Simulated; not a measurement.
All numbers below come from DFT PBE, scalar-relativistic, plane waves, PAW. Cutoff 420 eV, Γ-centred meshes of about 0.25 Å⁻¹ or finer for metals and 0.3 Å⁻¹ for insulators (2π included), Gaussian smearing. No spin polarisation.

Temperature and zero-point effects are left out.

Two relaxed structures of Cd3TePb4:

A. Space group P6/mmm (No. 191), hexagonal, a = 6.742 Å, c = 6.289 Å. Cd is surrounded by 2 Pb at 3.14 Å, 2 Pb at 3.37 Å and 4 Cd at 3.37 Å; Te is surrounded by 2 Pb at 3.14 Å and 6 Pb at 3.37 Å; Pb on a site of symmetry mmm has 2 Cd at 3.14 Å, 2 Te at 3.37 Å and 4 Pb at 3.37 Å; Pb on a site of symmetry 6/mmm has 2 Te at 3.14 Å and 6 Cd at 3.37 Å.

B. Space group P4/mmm (No. 123), tetragonal, a = 4.476 Å, c = 12.676 Å. Around Cd on a site of symmetry 4mm lie 6 Pb at 3.10–3.24 Å; Cd on a site of symmetry 4/mmm has 6 Pb at 3.15–3.16 Å; Te has 6 Pb at 3.16–3.19 Å; Pb on a site of symmetry 4mm has 5 Cd at 3.15–3.17 Å and 1 Te at 3.19 Å; Pb on a site of symmetry 4/mmm is surrounded by 6 Cd at 3.10–3.16 Å; 1 more site not described.

**Question.** Which form is favoured at zero pressure, and by what margin per atom?

**Answer.** They are level within the accuracy (2 meV/atom apart, with B the lower in these runs). A has space group P6/mmm (No. 191), 30.9 Å³/atom and no gap on its mesh; B has space group P4/mmm (No. 123), 31.7 Å³/atom and no gap. Counting Cd or Pb atoms around Te (for each partner element, those within 1.25 times its shortest distance or 1.15 times the sum of covalent radii, where it is the nearest in units of that sum or under 1.3), A has Te 8 and B has Te 6. Even the lower one lies +0.05 eV/atom against the reference forms of the elements (uncorrected), so neither is stable at this level. Both come from trial cells of a structure search, whose lowest cell (Fmm2, 29.6 Å³/atom) lies 53 meV/atom below the lower of the two.

The k mesh leaves some 4 meV/atom of noise in the energy of each metallic cell. These runs have no spin–orbit coupling, which can matter for Pb and Te. Cells relaxed within their symmetry can be saddle points. Some structure types and database cells were kept out of the candidates from the start, so a known form may be missing.

Run times: 3 of the runs behind this (PBE cell relaxation; inputs of 8 atoms) needed 4.1 to 11 min of wall time each, on 1 to 4 threads of Intel Xeon at 2.7 GHz. Launch command of the longest: `dft run input.yaml --threads 4 --pin off --max-ram 10240MiB --backend cpu --events-out ev --progress --plain --runs-dir out`. The hosts were shared with other jobs. The program was a development build.
